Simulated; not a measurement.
# Ag2HgS2: the cost of one run

Method: reference: DFT PBE, plane waves, PAW, scalar-relativistic, no spin polarisation.

### Step 1. The starting structure

The structure is monoclinic, space group P2_1/c (No. 14). Conventional cell: a = 4.081 Å, b = 8.087 Å, c = 6.648 Å, α = 90.00°, β = 107.12°, γ = 90.00°. Ag (site symmetry 1) has 3 S at 2.52 to 2.68 Å as nearest neighbours. Around Hg (site symmetry -1) lie 2 S at 2.40 Å. Around S (site symmetry 1) lie 1 Hg at 2.40 Å and 3 Ag at 2.52 to 2.68 Å.

As a file:

```cif
data_structure
_symmetry_space_group_name_H-M 'P 1'
_symmetry_Int_Tables_number 1
_cell_length_a 4.0806
_cell_length_b 8.0866
_cell_length_c 6.6483
_cell_angle_alpha 90.000
_cell_angle_beta 107.120
_cell_angle_gamma 90.000
_cell_volume 209.66
loop_
_atom_site_label
_atom_site_type_symbol
_atom_site_fract_x
_atom_site_fract_y
_atom_site_fract_z
_atom_site_occupancy
Ag1 Ag 0.62970 0.15110 0.40810 1
Ag2 Ag 0.37030 0.65110 0.09190 1
Ag3 Ag 0.37030 0.84890 0.59190 1
Ag4 Ag 0.62970 0.34890 0.90810 1
Hg1 Hg 0.00000 0.00000 0.00000 1
Hg2 Hg 0.00000 0.50000 0.50000 1
S1 S 0.20140 0.37050 0.23380 1
S2 S 0.79860 0.87050 0.26620 1
S3 S 0.79860 0.62950 0.76620 1
S4 S 0.20140 0.12950 0.73380 1
```

### Step 2. Baseline

The input, input.yaml:

```yaml
crystal:
  lattice:
    - [4.080586, 0.0, 0.0]
    - [0.0, 8.086619, 0.0]
    - [-1.957083, 0.0, 6.353718]
  atoms:
    - { symbol: Ag, position: [0.6297, 0.1511, 0.4081] }
    - { symbol: Ag, position: [0.3703, 0.6511, 0.0919] }
    - { symbol: Ag, position: [0.3703, 0.8489, 0.5919] }
    - { symbol: Ag, position: [0.6297, 0.3489, 0.9081] }
    - { symbol: Hg, position: [0.0, 0.0, 0.0] }
    - { symbol: Hg, position: [0.0, 0.5, 0.5] }
    - { symbol: S, position: [0.2014, 0.3705, 0.2338] }
    - { symbol: S, position: [0.7986, 0.8705, 0.2662] }
    - { symbol: S, position: [0.7986, 0.6295, 0.7662] }
    - { symbol: S, position: [0.2014, 0.1295, 0.7338] }
  symmetry: { tolerance: 0.0003 }
kpoints:
  mp_grid: { grid: [5, 3, 3], shift: [0, 0, 0] }
magnetization:
  spin_polarized: false
scf:
  occupations: { method: fermi_dirac }
hamiltonian:
  pseudopotentials: { kind: paw }
  xc: pbe
basis:
  ecutwfc: 420
output:
  forces: true
  stress: true
  eigenvalues: true
  write_density: true
  write_potential: true
  elf: true
  volumetric_format: npy
```

Run with:

```sh
dft run input.yaml --threads 1 --pin off --max-ram 2560MiB --backend cpu --events-out ev --progress --plain --runs-dir out
```

Q: Estimate wall time and peak memory on 1 thread of an x86-64 CPU, shared host.

About 13 s, with a peak of 0.62 GiB.
